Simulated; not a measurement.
# Property card for Pd3PtSe8

Computed with DFT PBE, scalar-relativistic, plane waves, PAW.

Cutoff 420 eV; k points 12×12×2 on the computed 12-atom cell (Γ-centred); Gaussian smearing, width 0.10 eV; no spin polarisation.

The structure is relaxed at this level of theory with its symmetry kept, and needn't be the ground state of this composition.

```cif
data_structure
_symmetry_space_group_name_H-M 'P-3m1'
_symmetry_Int_Tables_number 164
_cell_length_a 3.7982
_cell_length_b 3.7982
_cell_length_c 20.0940
_cell_angle_alpha 90.000
_cell_angle_beta 90.000
_cell_angle_gamma 120.000
_cell_volume 251.05
loop_
_atom_site_label
_atom_site_type_symbol
_atom_site_symmetry_multiplicity
_atom_site_Wyckoff_symbol
_atom_site_fract_x
_atom_site_fract_y
_atom_site_fract_z
_atom_site_occupancy
Pd1 Pd 1 a 0.00000 0.00000 0.00000 1
Pd2 Pd 2 c 0.00000 0.00000 0.24586 1
Pt1 Pt 1 b 0.00000 0.00000 0.50000 1
Se1 Se 2 d 0.66667 0.33333 0.18146 1
Se2 Se 2 d 0.66667 0.33333 0.43590 1
Se3 Se 2 d 0.66667 0.33333 0.69040 1
Se4 Se 2 d 0.66667 0.33333 0.93563 1
```

```json
{
 "Space group": "P-3m1 (No. 164)",
 "Volume per atom": "20.92 Å³",
 "Formation energy from the elements' standard states (uncorrected)": "-0.304 eV/atom",
 "Kohn–Sham band gap": "none (metal)",
 "Density of states at the Fermi level": "5.8 states/eV per cell",
 "Orbital (Löwdin) character within 0.5 eV of the Fermi level": "Se 4p 69 %, Pd 4d 20 %"
}
```

Spin-orbit coupling is left out, which matters for the bands of heavy elements. The cell holds layers, chains or molecules and no dispersion correction was added, so their binding is poorly described.

The cell was found from a structure generator's guess, not taken from experiment. Löwdin shares on free-atom orbitals overweight diffuse shells.

Wall time of the runs with 12 atoms in the input, where recorded: PBE cell relaxation, 47 s; PBE single point, 47 s. They ran on 4 threads of Intel Xeon Platinum 8375C (Ice Lake). Launch command: `dft run input.yaml --threads 4 --pin off --max-ram 8192MiB --backend cpu --events-out ev --progress --plain --runs-dir out`. Each time covers all that its run computed. The hosts were shared with other jobs. The program was a development build.
